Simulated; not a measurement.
## 4 guesses for Nd2H3 and where they end

These are results of DFT PBE, scalar-relativistic, plane waves, PAW, and for the lanthanide a 4f-in-core norm-conserving potential, not measurements. All cells share a 660 eV cutoff and Γ-centred k meshes spaced about 0.3 Å⁻¹ or finer (0.25 for metals, 2π included). No spin polarisation in the final relaxations.

Each guess was relaxed in cell and atoms at zero pressure, within the symmetry of its start. Temperature and zero-point effects are left out. Coordination counts H atoms around Nd (those within 1.25 times the shortest such distance or 1.15 times the sum of covalent radii, 1.27 where that leaves under three; a plus sign parts nearer from farther groups; a slash parts the counts of unlike sites).

```csv
guess,made from,start group,V start (Å³/atom),end group,V end (Å³/atom),coordination at the end,gap on mesh (eV),E over the lowest end (meV/atom)
1,Cs2S3 type,Cmc2_1,15.6,Cmc2_1,16.2,Nd 5/7,0,88
2,Tb2O3 type,P-3m1,13.8,?,?,?,?,?
3,B2Pt3 type,Cm,16.1,R3m,16.3,Nd 5/7,0,0
4,B3Ru2 type,P6_3/mmc,15.1,P6_3/mmc,15.4,Nd 4+3,0,164
```

Guess 2 as it starts:

```cif
data_structure
_symmetry_space_group_name_H-M 'P-3m1'
_symmetry_Int_Tables_number 164
_cell_length_a 3.6928
_cell_length_b 3.6928
_cell_length_c 5.8505
_cell_angle_alpha 90.000
_cell_angle_beta 90.000
_cell_angle_gamma 120.000
_cell_volume 69.09
loop_
_atom_site_label
_atom_site_type_symbol
_atom_site_symmetry_multiplicity
_atom_site_Wyckoff_symbol
_atom_site_fract_x
_atom_site_fract_y
_atom_site_fract_z
_atom_site_occupancy
Nd1 Nd 2 d 0.66667 0.33333 0.75087 1
H1 H 2 d 0.66667 0.33333 0.35402 1
H2 H 1 a 0.00000 0.00000 0.00000 1
```

Task: Predict the end of this guess and its energy over the lowest end.

Result: It ends in the La2O3 (A sesquioxide) type, space group P-3m1 (No. 164), with a = 3.730 Å, c = 6.285 Å, 15.1 Å³/atom and no gap. It lies 46 meV/atom over the lowest end, above guess 3 and below guess 1. Counting H atoms around Nd, this end has Nd 4+3 and the lowest (guess 3) has Nd 5/7.

```
CELL_PARAMETERS angstrom
3.72975 0.00000 0.00000
-1.86487 3.23006 0.00000
0.00000 0.00000 6.28453
ATOMIC_POSITIONS crystal
Nd 0.66667 0.33333 0.75809
Nd 0.33333 0.66667 0.24191
H 0.66667 0.33333 0.38134
H 0.33333 0.66667 0.61866
H 0.00000 0.00000 0.00000
```

Formation energies are uncorrected and refer to the elements' standard structures at the same level (H₂ as a molecule).

Task: Is the lowest end bound against the elements?

Result: Yes: its formation energy is −0.49 eV/atom. Whether it is stable depends on the other phases of the system, which aren't compared here.

With hydrogen, zero-point motion can shift formation energies by some tens of meV/atom. With atoms moved at random, R3m, P-3m1 and Cmc2_1 came back. Without a clear test, and held by symmetry: P6_3/mmc. A lower structure may well exist outside this small set. Some candidate types were left out of the draw beforehand, so a known form may be missing.

The lanthanide is trivalent by construction, without f bands, f moments or other valences. The reference runs of the other elements, and any phases without the lanthanide, used 420 eV, which shifts energies against them by under 10 meV/atom. The lanthanide's reference is the lowest of its hcp, dhcp and fcc cells.

Cost: 8 of the runs behind this (inputs of 5 to 10 atoms; 2 unconverged or failed) lasted 12 s to 3.7 min of wall time each (median 2.2 min), on one thread of Arm Neoverse V1. Launch command: `dft run input.yaml --threads 1 --pin off --max-ram 2816MiB --backend cpu --events-out ev --progress --plain --runs-dir out`. The hosts were shared with other jobs. The program was a development build.
